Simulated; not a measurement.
Structure: CdClI (Janus 2H monolayer), at its r2SCAN minimum. In-plane lattice: a = 3.961 Å, b = 3.961 Å, γ = 120.0°; thickness between the outer nuclei 3.47 Å. Around Cd lie 3 Cl at 2.75 Å and 3 I at 3.01 Å; around Cl lie 3 Cd at 2.75 Å; around I lie 3 Cd at 3.01 Å.

```yaml
crystal:
  lattice:
    - [3.96060, 0.00000, 0.00000]
    - [-1.98030, 3.42998, 0.00000]
    - [0.00000, 0.00000, 30.52741]
  atoms:
    - { symbol: Cd, position: [0.33333, 0.66667, 0.29954] }
    - { symbol: Cl, position: [0.66667, 0.33333, 0.34934] }
    - { symbol: I, position: [0.66667, 0.33333, 0.23557] }
```
Periodic in the plane only; c spans the vacuum.

The questions ask for values computed with a PAW code on this geometry. No magnetic order. The prototype was imposed, so other structures may be more stable.

Given (12×12×1 mesh): With PBE the gap is 1.59 eV and direct, at Γ.

(1) What does PBE+SOC give for the gap (12×12×1 mesh)?

(2) How does the gap change from PBE to HSE06 (6×6×1)?

(3) What does r2SCAN0 give for the gap (6×6×1 mesh)?

(4) Order these levels by the gap that they give, smallest first.
A. HSE06
B. r2SCAN
C. PBE
D. LDA
E. r2SCAN0
F. Hartree-Fock
G. PBE0

(5) Roughly how does the cost of the HSE06 run (6×6×1) compare with r2SCAN's (12×12×1)?

Results:

(1) With PBE+SOC the gap is 1.25 eV and direct, at Γ. The gap differs by -0.34 eV from PBE's.

(2) The HSE06 gap is direct at Γ: 2.51 eV. The gap differs by +0.92 eV from PBE's.

(3) With r2SCAN0 the gap is 3.46 eV and direct, at Γ. The gap differs by +1.87 eV from PBE's.

(4) D (1.38 eV), C (1.59 eV), B (2.01 eV), A (2.51 eV), G (3.19 eV), E (3.46 eV), F (8.37 eV).

(5) About 7 times as much (10 core-minutes against 80 core-seconds, on 4 threads of Arm Neoverse V1, with other jobs on the host).

Only the levels marked +SOC include spin-orbit coupling.

The meshes of the hybrids are coarse, so their gaps aren't converged to the digits shown.

For some runs the program warns that the potential is rough where the density is thin, which bears on empty states near the vacuum.
